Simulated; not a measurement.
Al₃BSb₄ as one 8-atom ordering (R3m) on the zincblende lattice: an output whose functional has been blanked. Cell and atoms come from a relaxation with r2SCAN.

```
B Al Sb
1.0
     2.10752    1.21678   13.89915
    -2.10752    1.21678   13.89915
     0.00000   -2.43356   13.89915
B Al Sb
1 3 4
Direct
  0.00125 0.00125 0.00125
  0.25395 0.25395 0.25395
  0.50013 0.50013 0.50013
  0.74630 0.74630 0.74630
  0.31814 0.31814 0.31814
  0.56392 0.56392 0.56392
  0.81009 0.81009 0.81009
  0.05622 0.05622 0.05622
```

```
Pseudopotential: B, paw, valence charge 3, recommended cutoff 420 eV
Pseudopotential: Al, paw, valence charge 3, recommended cutoff 420 eV
Pseudopotential: Sb, paw, valence charge 15, recommended cutoff 420 eV
Crystal: 8 atoms, lattice volume = 213.857 Å³
Basis set: ecut = 420 eV, 4175 PW (Γ), FFT grids on a1−a3, a2−a3, a3
Bands: 42, of which v1, the nominal top of the filled ones, is band 36 counted from 1 (35 counted from 0)
Symmetry: 6 space group operations
Space group: R3m (ITA 160)
k-points: 13 of 64 (time reversal used)
hybrid outer 1: dexx = +3.050e-2 eV, tail = 1.09e-4 eV
hybrid outer 2: dexx = +2.059e-6 eV, tail = 1.97e-8 eV, Δε = 3.43e-3 eV, ΔF = 5.87e-3 eV/Å
hybrid SCF converged: 2 outer / 18 inner (+11 warm-up)
Free energy (F): -27724.113393 eV
Internal energy: -27724.113317 eV  (E = F + TS)
E sigma→0 (E₀):  -27724.113355 eV
Entropy (-TS):   -0.000076 eV (-0.010 meV/atom)
Fermi energy:    6.724661 eV
--- Forces (eV/Å), atoms counted from 1 ---
  atom   1  B       0.00000      0.00000      0.09023
  atom   2  Al      0.00000      0.00000    -0.04239
  atom   3  Al      0.00000      0.00000    -0.04531
  atom   4  Al      0.00000      0.00000    -0.05408
  atom   5  Sb      0.00000      0.00000      0.00608
  atom   6  Sb      0.00000      0.00000      0.04509
  atom   7  Sb      0.00000      0.00000      0.04122
  atom   8  Sb      0.00000      0.00000    -0.04085
--- Stress (GPa, compression-positive) ---
       -0.226626       0.000000       0.000000
        0.000000      -0.226626       0.000000
        0.000000       0.000000      -0.748975
  P = ⅓ Tr σ = -0.4007 GPa (-4.007 kbar)
--- Band table (eV; the first three rows and the last of 13) ---
  k-point 0: bands = […, 5.8175, 6.0845, 6.0845, 6.3172, 6.6152, 6.6152, 6.8174, 9.1296, 9.2540, 9.3890, …]
  k-point 1: bands = […, 4.1278, 4.4715, 4.8431, 5.5673, 5.6544, 5.8014, 8.1615, 8.8372, 9.3333, 9.6777, …]
  k-point 2: bands = […, 3.5570, 4.1673, 4.2492, 4.4045, 5.0242, 5.2485, 7.9374, 8.5783, 8.9653, 9.0920, …]
  k-point 12: bands = […, 5.7416, 5.7416, 6.2671, 6.2671, 6.4920, 6.4920, 6.9558, 9.0682, 9.4999, 9.7977, …]
```

The file bands.tsv (bands near the Fermi energy, numbered from 0, rounded):
```tsv
# k_distance	band_31	band_32	band_33	band_34	band_35	band_36	band_37	band_38	band_39
# fermi_ev = 6.724669
# [0, 0, 0] at k_distance = 0.000000
# [-0.5, -0.5, -0.5] at k_distance = 0.226028
# [-0.5, -0.1717759089, -0.8282240911] at k_distance = 1.204566
# [-0.1717759089, 0.1717759089, -0.5] at k_distance = 1.357543
# [0, 0, -0.5] at k_distance = 1.869660
# [0, 0.3358879545, -0.3358879545] at k_distance = 2.376033
# [-0.3358879545, 0, -0.6641120455] at k_distance = 2.527295
# [-0.5, 0, -0.5] at k_distance = 3.016564
# levels_relative_to = fermi_ev
0.000	-0.640	-0.640	-0.407	-0.109	-0.109	0.093	2.405	2.529	2.664
0.226	-0.983	-0.458	-0.458	-0.233	-0.233	0.231	2.343	2.775	3.073
1.205	-3.883	-2.794	-2.660	-2.380	-2.221	2.168	2.307	2.994	3.292
1.358	-3.883	-2.794	-2.660	-2.380	-2.221	2.168	2.307	2.994	3.292
1.870	-2.557	-2.475	-2.320	-1.700	-1.476	1.213	1.854	2.241	2.367
2.376	-3.857	-2.823	-2.644	-2.392	-2.194	2.078	2.566	2.654	3.643
2.527	-3.857	-2.823	-2.644	-2.392	-2.194	2.078	2.566	2.654	3.643
3.017	-2.985	-2.325	-2.016	-1.503	-1.280	1.079	1.380	1.759	2.130
```
In order the rows are Γ, T, H₂, H₀, L, S₀, S₂, F.

Problem. Which level of theory was used?
A. r2SCAN0
B. LDA
C. HSE06
D. r2SCANh

Solution. C. HSE06. The exchange loop shows exact exchange. HSE06 gives a direct gap of 0.20 eV at Γ. The stress of a hybrid is loosely converged here. Within one family of functionals the choice rests on the size of the gap and stress, not on a line of the log.

Run as `dft run input.yaml --threads 4 --pin off --max-ram 6451MiB --backend cpu --events-out ev --progress --plain --runs-dir out`. Wall time 4 min on 4 threads of Intel(R) Xeon(R) Platinum 8488C (Sapphire Rapids) (shared host); peak host memory 4.3 GiB.

No spin polarisation. The prototype was imposed, so other structures may be more stable.

Spin-orbit coupling is left out, which matters wherever the heavy atoms make up the band edges.
